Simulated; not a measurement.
The calculation used DFT PBE, scalar-relativistic, plane waves, PAW. All cells share a 420 eV cutoff and Γ-centred k meshes spaced about 0.3 Å⁻¹ or finer (0.25 for metals, 2π included). No spin polarisation.

These are static total energies at zero pressure.

Compare these two cells of Mo2W, each relaxed at this level.

A. Space group P4/nmm (No. 129), tetragonal, a = 3.170 Å, c = 18.980 Å. Mo on its first site is surrounded by 4 Mo at 2.74 Å, 4 W at 2.74 Å, 5 Mo at 3.15–3.17 Å and 1 W at 3.18 Å; Mo on its second site is surrounded by 8 Mo at 2.74 Å, 5 Mo at 3.15–3.17 Å and 1 W at 3.16 Å; Mo on its third site is surrounded by 8 Mo at 2.74 Å and 6 Mo at 3.15–3.17 Å; around Mo on its fourth site lie 8 Mo at 2.74 Å and 6 Mo at 3.15–3.17 Å; W on its first site is surrounded by 4 Mo at 2.74 Å, 4 W at 2.75 Å, 1 Mo at 3.16 Å and 5 W at 3.17–3.19 Å; 1 more site not described.

B. Space group I4/mmm (No. 139), tetragonal, a = 3.168 Å, c = 9.508 Å. Mo has 4 Mo at 2.74 Å, 4 W at 2.74 Å, 5 Mo at 3.17 Å and 1 W at 3.17 Å; W has 8 Mo at 2.74 Å, 4 W at 3.17 Å and 2 Mo at 3.17 Å.

Task: Which form is favoured at zero pressure, and by what margin per atom?

Result: They are level within the accuracy (5 meV/atom apart, with B the lower in these runs). A has Mo and W ordered on bcc sites, space group P4/nmm (No. 129), 15.9 Å³/atom and no gap on its mesh; B has the MoSi2 (C11b) type, space group I4/mmm (No. 139), 15.9 Å³/atom and no gap. Both come from trial cells of a structure search.

The k mesh leaves some 4 meV/atom of noise in the energy of each metallic cell. Spin–orbit coupling, which can matter for W, is left out. Trial moments fell under 0.15 μB along the way in P4/nmm and I4/mmm; another start might hold them. With atoms moved at random, B came back. A had no clear such test and can be a saddle point.

Wall times, where recorded: PBE single point (2 runs, 3 to 12 atoms), 23 to 75 s each on one thread; PBE phonon run, 4.6 min on 3 threads; PBE cell relaxation (2 runs, 3 to 12 atoms), 2.5 to 7.2 min each on one thread. They ran on Intel Xeon at 2.5 GHz (Skylake/Cascade Lake). Launch command of the longest: `dft run input.yaml --threads 1 --pin off --max-ram 2560MiB --backend cpu --events-out ev --progress --plain --runs-dir out`. The times give a sense of scale, and aren't a controlled comparison. The hosts were shared with other jobs. The program was a development build.
